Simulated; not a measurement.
Here are 6 structures of InSb, each relaxed with r2SCAN. No spin polarisation and no zero-point or thermal terms; whether a cell exists isn't addressed.

- 4H polytype: it is hexagonal, P6_3mc (No. 186); a = 4.631 Å, c = 15.179 Å in the conventional setting, 35.24 Å³ an atom. In is surrounded by 4 Sb at 2.83–2.84 Å; In is surrounded by 4 Sb at 2.84–2.85 Å; Sb is surrounded by 4 In at 2.83–2.84 Å; Sb is surrounded by 4 In at 2.84–2.85 Å.
- CsCl type: space group Pm-3m (No. 221), cubic; conventional cell a = 3.769 Å, 26.77 Å³ an atom. Around In lie 8 Sb at 3.26 Å; around Sb lie 8 In at 3.26 Å.
- h-MgO type: it is hexagonal, P6_3/mmc (No. 194); a = 5.030 Å, c = 6.206 Å in the conventional setting, 33.99 Å³ an atom. In has 5 Sb at 2.90–3.10 Å; Sb has 5 In at 2.90–3.10 Å.
- NiAs type: it is hexagonal, P6_3/mmc (No. 194); conventional cell a = 4.227 Å, c = 7.371 Å, 28.51 Å³ an atom. In is surrounded by 6 Sb at 3.06 Å; Sb is surrounded by 6 In at 3.06 Å.
- rocksalt: space group Fm-3m (No. 225), cubic; a = 6.084 Å in the conventional setting, 28.16 Å³ an atom. In is surrounded by 6 Sb at 3.04 Å; Sb is surrounded by 6 In at 3.04 Å.
- zincblende: the symmetry is F-43m (No. 216, cubic); a = 6.559 Å in the conventional setting, 35.27 Å³ an atom. In is surrounded by 4 Sb at 2.84 Å; Sb is surrounded by 4 In at 2.84 Å.

Task: Which is lowest in energy with r2SCAN, and by how much?

Result: With r2SCAN the two lowest, 4H polytype and zincblende, differ by 0 meV an atom, less than the 21 meV that these k meshes can be trusted to. Other structures, not computed here, could lie lower. In meV an atom: 4H polytype, 0; zincblende, 0; rocksalt, 187; NiAs type, 222; h-MgO type, 252; CsCl type, 396.

Task: Does the order change among the functionals that relaxed these cells?

Result: It can't be told. With PBE the lowest cells aren't resolved. PBE: 4H polytype 0, CsCl type 223, h-MgO type 194, NiAs type 148, rocksalt 140, zincblende 0 meV an atom.

Task: What gaps does r2SCAN give on these cells?

Result: 4H polytype: 0.04 d (Γ); CsCl type: none (overlap 3.62); h-MgO type: none (overlap 1.37); NiAs type: none (overlap 3.20); rocksalt: none (overlap 2.88); zincblende: 0.01 d (Γ) (eV; d direct, i indirect).

Task: What gaps does PBE give on these cells?

Result: 4H polytype: 0; CsCl type: none (overlap 3.47); h-MgO type: none (overlap 1.30); NiAs type: none (overlap 3.11); rocksalt: none (overlap 2.76); zincblende: 0 (eV; d direct, i indirect).

Spin-orbit coupling is left out, which matters wherever the heavy atoms make up the band edges.

Overlapping bands make a metal at that level, for which these meshes are coarse; small forces, stresses and energy differences are uncertain.

Wall-clock times with 2 to 8 atoms in the input: PBE band structure (6 runs), 0.98 to 33 s each; r2SCAN single point (6 runs), 1.5 to 25 s each; PBE relaxation (6 runs), 3.6 to 51 s each; r2SCAN relaxation (6 runs), 5.1 s to 1.8 min each. They ran on 2 to 4 threads of various AMD EPYC and Intel Xeon processors (where recorded). Launch command of the longest: `dft run input.yaml --threads 2 --pin off --max-ram 2211MiB --backend cpu --events-out ev --progress --plain --runs-dir out`. The times give a sense of scale, and aren't a controlled comparison. Some hosts were shared, and the program was a development build.
